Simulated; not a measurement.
# FeMoSe₄: which spin order is lowest?

Computed with an electronic-structure code, DFT PBE, scalar-relativistic, plane waves, PAW. Cutoff 420 eV, Γ-centred meshes of about 0.25 Å⁻¹ or finer for metals and 0.3 Å⁻¹ for insulators (2π included), Gaussian smearing. Collinear spin where magnetic atoms keep a moment.

The cell below was relaxed from parallel moments. Cell and atoms were then relaxed again from each of the other starts listed; signs follow the order of the atoms, and wave vectors are in units of this cell's reciprocal vectors.

```yaml
crystal:
  lattice:
    - [3.30745, 0.00000, 0.00000]
    - [-1.65372, 2.86433, 0.00000]
    - [0.00000, 0.00000, 14.98785]
  atoms:
    - { symbol: Fe, position: [0.00000, 0.00000, 0.50000] }
    - { symbol: Mo, position: [0.00000, 0.00000, 0.00000] }
    - { symbol: Se, position: [0.33333, 0.66667, 0.39993] }
    - { symbol: Se, position: [0.66667, 0.33333, 0.88834] }
    - { symbol: Se, position: [0.33333, 0.66667, 0.60007] }
    - { symbol: Se, position: [0.66667, 0.33333, 0.11166] }
```

A. no spin polarisation
B. opposed moments in the cell: ↑ ↓ · · · ·
C. parallel moments
D. cell doubled with wave vector (0, 0, ½), moments reversed in the second half

Task: Rank the orders by energy.

Result: B and C end in one state (ferromagnetic moments up to 1.9 μB), which is level with D within the noise.

```json
{"start": "C", "ends with": "ferromagnetic", "ΔE (meV/atom)": "0", "largest site moment (μB)": "1.94", "net moment (μB/atom)": "0.31", "V (Å³/atom)": "23.66", "gap on mesh (eV)": "0.00", "group": "P-6m2"}
{"start": "B", "ends with": "ferromagnetic", "ΔE (meV/atom)": "0", "largest site moment (μB)": "1.94", "net moment (μB/atom)": "0.31", "V (Å³/atom)": "23.66", "gap on mesh (eV)": "0.00", "group": "P-6m2"}
{"start": "D", "ends with": "opposed", "ΔE (meV/atom)": "0", "largest site moment (μB)": "1.94", "net moment (μB/atom)": "0.00", "V (Å³/atom)": "23.66", "gap on mesh (eV)": "0.00", "group": "P-6m2"}
{"start": "A", "ends with": "no moments", "ΔE (meV/atom)": "30", "largest site moment (μB)": "0.00", "net moment (μB/atom)": "0.00", "V (Å³/atom)": "23.63", "gap on mesh (eV)": "0.00", "group": "P-6m2"}
```

Only these collinear orders were computed (1 further start didn't finish or ended in doubt).

The k mesh leaves some 4 meV/atom of noise in the energy of each metallic cell. Weakly bound directions are ill-defined at this level, which has no dispersion term. No Hubbard U is applied to the 3d shell of Fe.

Time and hardware: 4 of the runs behind this (PBE cell relaxation; inputs of 6 to 12 atoms) took 1.8 to 5.9 min of wall time each, on one thread of Intel Xeon 6975P-C (Granite Rapids). Launch command: `dft run input.yaml --threads 1 --pin off --max-ram 2560MiB --backend cpu --events-out ev --progress --plain --runs-dir out`. The hosts were shared, and the program was a development build.
